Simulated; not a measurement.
Crystal: CrN.

```
CELL_PARAMETERS angstrom
2.50869 0.00000 0.00000
0.00000 2.50869 0.00000
0.00000 0.00000 2.50869
ATOMIC_POSITIONS crystal
Cr 0.50000 0.50000 0.50000
N 0.00000 0.00000 0.00000
```

The cell was built by a generator and needn't be a form met in nature.

```yaml
Program: an electronic-structure code
Task: relaxation of cell and atoms
Functional: revPBE
Dispersion: D3(BJ)
Potentials_or_basis: built-in PAW
Cutoff: "420 eV (not typed: the program's choice for these potentials)"
k_mesh: 11 × 11 × 11
Occupations: fermi-dirac, width 0.05 eV
Spin: collinear spin, ferromagnetic start
Starting_moments: "[3.0, 0.0] μB"
```

At the start: volume 7.89 Å³/atom.

Question: How do energy, volume and symmetry change on relaxing?

Answer: It ends after 7 steps and the volume is 7.64 Å³/atom (-3.2 %); space group Pm-3m (No. 221, to 0.05 Å); moment 0.84 μB per cell.

Step by step:
| step | energy change (eV) | largest force (eV/Å) | volume (Å³) |
| --- | --- | --- | --- |
| 1 | 0.0000 | 0.0000 | 15.79 |
| 2 | -0.0142 | 0.0000 | 15.51 |
| 3 | -0.0187 | 0.0000 | 15.27 |
| 4 | -0.0186 | 0.0000 | 15.28 |
| 5 | -0.0169 | 0.0000 | 15.28 |
| 6 | -0.0169 | 0.0000 | 15.28 |
| 7 | -0.0169 | 0.0000 | 15.28 |

Final structure:
```
Cr N
1.0
     2.48128    0.00000    0.00000
     0.00000    2.48128    0.00000
     0.00000    0.00000    2.48128
Cr N
1 1
Direct
  0.50000 0.50000 0.50000
  0.00000 0.00000 0.00000
```

Caveat: the plane-wave basis is chosen anew once the cell has moved, so the energies of steps on either side of that aren't comparable; the pressure holds a Pulay correction of +0.6 GPa for the finite cutoff; a cell with one magnetic atom can't hold antiferromagnetic order, which such compounds often take; pairwise dispersion overbinds metals, which lowers pressure and volume; the PAW data sets come from PBE, with cores solved anew for the run's functional, which leaves a small shift of forces and pressure.

The revPBE+D3(BJ) cell relaxation behind this (2 atoms in its input) took 17 s on 2 threads of Intel Xeon at 2.7 GHz, with a peak memory of 0.34 GiB. Command: `dft run input.yaml --threads 2 --pin off --max-ram 5632MiB --backend cpu --events-out ev --progress --plain --runs-dir out`. The host was shared with other jobs. The program was a development build.
